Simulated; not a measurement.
Level of theory: DFT PBE, scalar-relativistic, plane waves, PAW. Settings: cutoff 420 eV, Γ-centred meshes spaced at most about 0.3 Å⁻¹, and about 0.25 Å⁻¹ or finer for metals (2π included), Gaussian smearing. No spin polarisation.

These are static total energies at zero pressure.

Question: Order these relaxed structures of BC7 by energy, lowest first, with the energy over the lowest of them.
1. Space group P-4m2 (No. 115), tetragonal, a = 2.515 Å, c = 7.500 Å. B has 4 C at 1.65 Å; C on a site of symmetry 2mm is surrounded by 4 C at 1.53–1.56 Å; C on a second site of symmetry 2mm is surrounded by 4 C at 1.54–1.56 Å; C on a third site of symmetry 2mm has 2 C at 1.53 Å and 2 B at 1.65 Å; 1 more site not described.
2. Space group P-43m (No. 215), cubic, a = 3.620 Å. B is surrounded by 4 C at 1.60 Å; C on a site of symmetry -42m has 4 C at 1.56 Å; around C on a site of symmetry 3m lie 3 C at 1.56 Å and 1 B at 1.60 Å.
3. Space group R3m (No. 160), trigonal, a = 5.040 Å, c = 12.976 Å. Around B lie 3 C at 1.50 Å; C on a site of symmetry m has 3 C at 1.43–1.47 Å; C on a second site of symmetry m has 2 C at 1.43 Å and 1 B at 1.50 Å; around C on a site of symmetry 3m lie 3 C at 1.47 Å.
4. Space group P6/mmm (No. 191), hexagonal, a = 5.046 Å, c = 8.631 Å. B has 3 C at 1.52 Å; C on a site of symmetry mm2 is surrounded by 3 C at 1.46 Å; C on a site of symmetry -6m2 is surrounded by 3 C at 1.46 Å; around C on a second site of symmetry mm2 lie 2 C at 1.39 Å and 1 B at 1.52 Å.

Answer: 4 (0 meV/atom), 3 (31 meV/atom), 1 (66 meV/atom), 2 (138 meV/atom). Counting C atoms around B (those within 1.25 times the shortest such distance or 1.15 times the sum of covalent radii, 1.27 where that leaves under three): cell 4 has B 3; cell 3 has B 3; cell 1 has B 4; cell 2 has B 4. Cell 4 holds C–C nets (shortest 1.39 Å); cell 3 holds C–C nets (shortest 1.43 Å); cell 1 holds C–C nets (shortest 1.53 Å); cell 2 holds C–C bonds in all directions (shortest 1.56 Å). Origin: cell 1 and cell 2, each invented, matching a Materials Project cell; cell 3 and cell 4, invented. Even the lowest of the cells shown lies +0.13 eV/atom against the elements.

Weakly bound directions are ill-defined at this level, which has no dispersion term (P6/mmm, R3m), and this can change margins and order among such cells. In R3m, P-4m2, P-43m an odd number of electrons in the primitive cell allows no gap without spin; a larger cell or a magnetic state could open one. Cells relaxed within their symmetry can be saddle points. Some candidate types were left out of the draw beforehand, so a known form may be missing.
